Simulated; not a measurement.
**AlP: band gap under strain**

How does strain move the band edges of AlP built on the zincblende prototype, and do the functionals agree on it? States: no strain; -4.0 % strain along [111] alone; +1.0 % biaxial strain in the (111) plane, free along [111].

The runs shown are made with an electronic-structure code. PAW datasets, plane waves. Spin-unpolarised throughout; all numbers are computed.

## Step 1: The system as given

The unstrained cell was relaxed with r2SCAN; in each strained cell the atoms were relaxed again with r2SCAN. Names of k-points are those of the unstrained zone, where strain can split equivalent points. First state: no strain.

The symmetry is F-43m (No. 216, cubic); conventional cell a = 5.479 Å, 20.55 Å³ an atom. Al has 4 P at 2.37 Å; P has 4 Al at 2.37 Å.

Coordinates:

```
Al P
1.0
     0.00000    2.73926    2.73926
     2.73926    0.00000    2.73926
     2.73926    2.73926    0.00000
Al P
1 1
Direct
  0.00000 0.00000 0.00000
  0.25000 0.25000 0.25000
```

## Step 2: No strain: PBE

input.yaml

```yaml
crystal:
  lattice:
    - [0.0, 2.7392572077, 2.7392572077]
    - [2.7392572077, 0.0, 2.7392572077]
    - [2.7392572077, 2.7392572077, 0.0]
  atoms:
    - { symbol: Al, position: [0.0, 0.0, 0.0] }
    - { symbol: P, position: [0.25, 0.25, 0.25] }
kpoints:
  mp_grid: { grid: [8, 8, 8] }
  band_path:
    path:
      - [0.0, 0.0, 0.0]
      - [-0.5, -0.5, 0.0]
      - [-0.375, -0.375, 0.25]
      - [-0.375, 0.0, 0.375]
      - [0.0, 0.0, 0.5]
      - [-0.5, -0.25, 0.25]
      - [0.0, 0.5, 0.5]
    npoints: 1
hamiltonian:
  xc: pbe
scf:
  occupations: { method: fermi_dirac, width: 0.02 }
  n_extra_bands: 4
output:
  forces: true
  stress: true
  eigenvalues: true
  write_density: true
  write_potential: true
  elf: true
  volumetric_format: npy
```

Command:

```bash
> dft run input.yaml --threads 4 --pin off --max-ram 4608MiB --backend cpu --events-out ev --progress --plain --runs-dir out
```

Further steps of the session: No strain: r2SCAN; No strain: HSE06; No strain: G0W0@PBE; -4.0 % strain along [111] alone: PBE; -4.0 % strain along [111] alone: r2SCAN; -4.0 % strain along [111] alone: HSE06; -4.0 % strain along [111] alone: G0W0@PBE; +1.0 % biaxial strain in the (111) plane, free along [111]: PBE; +1.0 % biaxial strain in the (111) plane, free along [111]: r2SCAN; +1.0 % biaxial strain in the (111) plane, free along [111]: HSE06; +1.0 % biaxial strain in the (111) plane, free along [111]: G0W0@PBE.

**Question.** What will these runs give?

The runs gave:

Least gap in eV (negative: overlap), with the change from the unstrained cell in brackets. G0W0 is on its own coarse mesh.

```
                                                     state  volume change (%)           PBE        r2SCAN         HSE06          G0W0
                                                 no strain               +0.0          1.60          1.93          2.28          2.31
                           -4.0 % strain along [111] alone               -4.0  1.24 (-0.36)  1.55 (-0.38)  1.91 (-0.37)  1.95 (-0.36)
+1.0 % biaxial strain in the (111) plane, free along [111]               +1.5  1.55 (-0.05)  1.87 (-0.06)  2.23 (-0.05)  2.25 (-0.06)
```

**Reading.** The largest move of the HSE06 gap in the table is -0.373 eV, under -4.0 % strain along [111] alone. PBE and HSE06 differ by 0.68 eV on the unstrained gap, and by at most 0.01 eV on its change: PBE follows the response to strain far better than the gap itself. G0W0 values are finite-basis, finite-mesh values.

Timing: 12 timed runs behind this (inputs of 2 atoms) took 1 to 29 s of wall time each (median 6.1 s), on 4 threads of Intel Xeon at 2.7 GHz. Of these: PBE single point (3 runs), 1 to 1.4 s each; r2SCAN single point (3 runs), 1.7 to 2.4 s each; HSE06 single point (3 runs), 27 to 29 s each. The times give a sense of scale, and aren't a controlled comparison. The hosts were shared with other jobs. The program was a development build.
